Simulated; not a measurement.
## TaRu from its elements: all-electron against pseudopotential results

```
Ta Ru
1.0
     3.05625    0.00000    0.00000
     0.00000    3.05625    0.00000
     0.00000    0.00000    3.42393
Ta Ru
1 1
Direct
  0.50000 0.50000 0.50000
  0.00000 0.00000 0.00000
```

The cell comes from a relaxation on PAW files under the same functional, begun from a database entry that needn't be the ground state.

All numbers are PBE results (scalar-relativistic) from the program, with a Γ-centred 13×13×12 k mesh, Fermi–Dirac smearing of 0.05 eV, no spin polarisation. Methods: LAPW: all electrons, basis error target 0.5 meV/atom; PAW: frozen-core files, cutoff 420 eV.

The elements are taken as Ru hcp, Ta bcc, each relaxed on PAW files under the same functional and computed by the same method as the compound; zero-point and thermal terms are left out.

Spin–orbit coupling is left out, which matters for the heavy atoms.

**Question.** Give the formation energy by each method, with the residual pressure at this cell and the LAPW gap.

**Answer.** 

```
method  ΔE(formation) (eV/atom)  P at this cell (GPa)  gap (eV)
  LAPW                   -0.305                  0.11      0.00
   PAW                   -0.308                  0.01         –
```

**Question.** Give the LAPW value for one formula unit in kJ/mol.

**Answer.** -0.305 eV/atom × 2 atoms × 96.485 kJ/(mol·eV) = -58.9 kJ/mol, at zero temperature and without zero-point motion.

Of two timed runs behind this (inputs of 2 atoms), the shorter took 9.5 s of wall time and the longer 2.4 min, on one thread of Arm Neoverse V2. Launch command: `dft run input.yaml --threads 1 --pin off --max-ram 2048MiB --backend cpu --events-out ev --progress --plain --runs-dir out`. The hosts were shared, and the program was a development build.
